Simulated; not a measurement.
# Two states of VF$_{2}$

```
V F
1.0
     4.92611    0.00000    0.00000
     0.00000    4.92611    0.00000
     0.00000    0.00000    3.23819
V F
2 4
Direct
  0.00000 0.00000 0.00000
  0.50000 0.50000 0.50000
  0.30400 0.30400 0.00000
  0.69600 0.69600 0.00000
  0.80400 0.19600 0.50000
  0.19600 0.80400 0.50000
```

The numbers come from plane-wave PAW DFT: r2SCAN, with U_eff = 3.36 eV on V d (all-electron-ortho-atomic projectors), 500 eV, 5×5×7 Γ-centred k points, fermi-dirac occupations (width 0.0526 eV). Nothing was relaxed.

State A: V1 up, V2 down (collinear spin). State B: V1 up, V2 up (collinear spin).

Problem. Which state is lower, and how do they differ?

Solution. State B is lower by 1.2 meV an atom at zero smearing.

```
state  free energy (meV/atom)  largest moment in a small sphere (μB)  net moment (μB/cell)  gap on mesh (eV)  pressure (GPa)  largest force (eV/Å)
    A                     1.2                                   2.33                  0.00              3.88            -1.9                  0.03
    B                     0.0                                   2.33                  6.00              2.95            -1.8                  0.02
```

Origin: a known structure type with other elements, at an estimated volume, so it need not be a known compound. Caveats: an odd or shifted mesh can miss the band edges, so this level's true gap may be smaller.

Time and hardware: of two timed runs behind this (inputs of 6 atoms), the shorter took 66 s of wall time and the longer 69 s, on one thread (processor not recorded). Launch command: `dft run input.yaml --threads 1 --pin off --max-ram 2560MiB --backend cpu --events-out ev --progress --plain --runs-dir out`. The program was a development build.
